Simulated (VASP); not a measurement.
# CrCuO₂: magnetic anisotropy

CrCuO₂, R-3m (no. 166), 4 atoms in the cell. PBEsol, DFT+U, spin-orbit coupling, magnetic anisotropy; PAW potentials Cu, Cr_pv, O (PBE set).

Method: fixed density (force theorem); Directions run: 2; U: 5 eV on Cu d, 4 eV on Cr d; LDAUTYPE: 2.

## Input

INCAR.step1:
```
SYSTEM = CrCuO2
PREC = Accurate
ENCUT = 450
EDIFF = 1E-8
NELM = 200
ALGO = Normal
ISMEAR = 0
SIGMA = 0.05
LREAL = .False.
LASPH = .True.
LMAXMIX = 4
LORBIT = 11
LWAVE = .False.
LCHARG = .True.
GGA = PS
GGA_COMPAT = .False.
ISYM = 2
LDAU = .True.
LDAUTYPE = 2
LDAUL = 2 2 -1
LDAUU = 5 4 0
LDAUJ = 0 0 0
LDAUPRINT = 1
ISPIN = 2
MAGMOM = 0 4 0 0
NBANDS = 28
```

INCAR.step2, as INCAR.step1 but for:
```
- LCHARG = .True.
- ISYM = 2
- ISPIN = 2
- MAGMOM = 0 4 0 0
- NBANDS = 28
+ LCHARG = .False.
+ ISYM = -1
+ LSORBIT = .True.
+ LORBMOM = .True.
+ MAGMOM = 0 0 0 0 0 4 0 0 0 0 0 0
+ SAXIS = 0 0 1
+ ICHARG = 11
+ NBANDS = 55
```

INCAR.step3, as INCAR.step2 but for:
```
- SAXIS = 0 0 1
+ SAXIS = 1 0 0
```

KPOINTS:
```
k-points
0
Gamma
  9 9 9
```

POSCAR:
```
CrCuO2
1.0
    1.4867000000      0.8583466452      5.7000000000
   -1.4867000000      0.8583466452      5.7000000000
    0.0000000000     -1.7166932904      5.7000000000
Cu Cr O
1 1 2
Direct
    0.0000000000      0.0000000000      0.0000000000
    0.5000000000      0.5000000000      0.5000000000
    0.8920800000      0.8920800000      0.8920800000
    0.1079200000      0.1079200000      0.1079200000
```

Commands (each step's output is kept before the next begins):
```
cat potpaw_PBE.64/Cu/POTCAR potpaw_PBE.64/Cr_pv/POTCAR potpaw_PBE.64/O/POTCAR > POTCAR
cp INCAR.step1 INCAR
mpirun -np 8 vasp_std > vasp.out
cp INCAR.step2 INCAR
mpirun -np 8 vasp_ncl > vasp.out
cp INCAR.step3 INCAR
mpirun -np 8 vasp_ncl > vasp.out
```

## Result

- Largest energy difference between the axes (meV per magnetic atom): 0.02
- Spin moment (muB per cell): 3.00

Energy by direction of the moments:

| Axis (Cartesian) | Energy (meV per magnetic atom) | Orbital moments (muB) |
|---|---|---|
| 0.00 0.00 1.00 | 0.000 | 0.000 -0.017 0.001 0.001 |
| 1.00 0.00 0.00 | 0.017 | 0.000 -0.018 0.001 0.001 |

DFT+U with 5 eV on Cu d, 4 eV on Cr d.

Limits: The mesh and smearing weren't varied, so small differences aren't settled; the dipole interaction of the moments (shape anisotropy) isn't included; these are results with U (5 eV on Cu d, 4 eV on Cr d).

VASP 6.6.1 took 939 s on 8 cores (AMD EPYC 9R45 (Zen 5)), a shared host.
